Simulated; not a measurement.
**Zr, fcc: geometry optimisation**

The calculation used an electronic-structure code, DFT, revPBE, plane waves (420 eV) with PAW, scalar-relativistic. The PAW files were generated under PBE, with cores re-solved for the functional.

k-point mesh 12×12×12, Fermi-Dirac smearing 0.1 eV, no spin polarisation. Cell and atoms relax.

Starting structure:

```yaml
crystal:
  lattice:
    - [0.0, 2.2663258114, 2.2663258114]
    - [2.2663258114, 0.0, 2.2663258114]
    - [2.2663258114, 2.2663258114, 0.0]
  atoms:
    - { symbol: Zr, position: [0.0, 0.0, 0.0] }
hamiltonian:
  xc: revpbe
  pseudopotentials:
    kind: paw
    paw:
      Zr: "pseudopotentials/Zr.paw"
basis:
  ecutwfc: 420
  fft_grid_basis: typed
kpoints:
  mp_grid: { grid: [12, 12, 12], shift: [0, 0, 0] }
magnetization:
  spin_polarized: false
scf:
  occupations: { method: fermi_dirac, width: 0.1 }
relax:
  max_steps: 60
  f_tol: 0.01
  cell: {}
output:
  write_density: true
  write_potential: true
  elf: true
  volumetric_format: npy
```

What cell does the relaxation end in?

Fm-3m with a = 4.556 Å; 23.64 Å³ per atom against 23.28 at the start (1.6 %).

How much energy does the relaxation gain?

1.5 meV per atom.

Path of the relaxation (the plane waves are chosen anew near the end, which can shift the energy a little):

```tsv
step	E − E(final) (meV/atom)	V (Å³/atom)	P (GPa)	max force (eV/Å)
0	1.47	23.281	1.33	0.000
1	1.05	23.934	-1.05	0.000
2	0.04	23.642	-0.02	0.000
3	0.00	23.642	-0.02	0.000
```

Run time: the revPBE relaxation behind this took 2.2 s (wall time) on 2 threads (processor not recorded). The program was a development build.
